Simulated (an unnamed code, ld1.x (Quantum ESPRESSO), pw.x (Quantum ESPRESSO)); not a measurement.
## Equation-of-state test of one ultrasoft potential (Pm (Z = 61))

- Element: promethium (Pm)
- Generator: ld1.x (Quantum ESPRESSO) 7.5
- Type: ultrasoft
- Functional: LDA (PW92)
- Relativity: scalar-relativistic
- Frozen core: [Kr] 4d10
- Valence charge: 15
- Reference configuration: 4f5 5s2 5p6 5d0 6s2 6p0
- Partial waves: 5s (bound): rcut 1.85, rcutus 2.20 bohr; 6s (bound): rcut 1.85, rcutus 2.20 bohr; 5p (bound): rcut 2.80, rcutus 2.95 bohr; 6p (bound, empty): rcut 2.80, rcutus 2.95 bohr; 5d (bound, empty): rcut 3.90, rcutus 4.55 bohr; 5d channel at 4.6 Ry: rcut 3.90, rcutus 4.55 bohr; 4f (bound): rcut 1.40, rcutus 1.65 bohr; 4f channel at 4.9 Ry: rcut 1.40, rcutus 1.65 bohr
- Local potential: all-electron potential smoothed inside 2.95 bohr (lloc = -2)
- Core correction: Bessel-smoothed model core inside 1.70 bohr
- Augmentation charge: PSQ, inside the norm-conserving radii

Atomic tests: cutoffs needed: 50 Ry and 80 Ry (the cutoffs (Ry, on a coarse ladder) from which the occupation-weighted sum of valence levels, in a spherical-Bessel basis at the reference potential, stays within 10 and 1 mRy of its value at 400 Ry); ghost test: no extra level below or beside the all-electron valence levels (s, p, d, f tested) (spherical-Bessel basis up to 400 Ry, 20 bohr box); configuration tests: test run stopped at test 3 of 9 (negative rho).

Crystal test: sc Pm in pw.x 7.5, no spin, 13³ k-points, Fermi–Dirac smearing 0.01 Ry, cutoffs 100/800 Ry. The lattice is a test structure that the element need not adopt, and mesh and smearing are coarse. Spin polarisation and strong correlation are left out, which matters for this element.

pw.x input:

```
&control
  calculation='scf', prefix='x', pseudo_dir='./', outdir='./tmp', tstress=.true., disk_io='none'
/
&system
  ibrav=0, nat=1, ntyp=1, ecutwfc=100, ecutrho=800, nbnd=15,
  occupations='smearing', smearing='fd', degauss=0.01
/
&electrons
  conv_thr=1e-09, mixing_beta=0.4, electron_maxstep=70
/
ATOMIC_SPECIES
Pm 1.0 Pm.UPF
CELL_PARAMETERS angstrom
  2.51658309 0.00000000 0.00000000
  0.00000000 2.51658309 0.00000000
  0.00000000 0.00000000 2.51658309
ATOMIC_POSITIONS crystal
Pm 0.0000 0.0000 0.0000
K_POINTS automatic
13 13 13 0 0 0
```

```bash
pw.x < Pm.scf.in > Pm.scf.out
```

Task: How does the run end?

Result: Failed (cdiaghg: S matrix not positive definite). The largest radius (4.55 bohr) exceeds half the bond length (2.38 bohr), so the spheres overlap, which is one possible source of error among others. Atomic configuration tests: test run stopped at test 3 of 9 (negative rho). The log shows:

```
Message from routine setup:
     using ibrav=0 with symmetry is DISCOURAGED, use correct ibrav instead
     lattice parameter (alat)  =       4.7557  a.u.
     unit-cell volume          =     107.5550 (a.u.)^3
     number of electrons       =        15.00
     number of Kohn-Sham states=           15
     kinetic-energy cutoff     =     100.0000  Ry
     charge density cutoff     =     800.0000  Ry
     scf convergence threshold =      1.0E-09
     Exchange-correlation= PW
     number of k points=    84  Fermi-Dirac smearing, width (Ry)=  0.0100
     iteration #  1     ecut=   100.00 Ry     beta= 0.40
     Error in routine cdiaghg (60):
     S matrix not positive definite
```
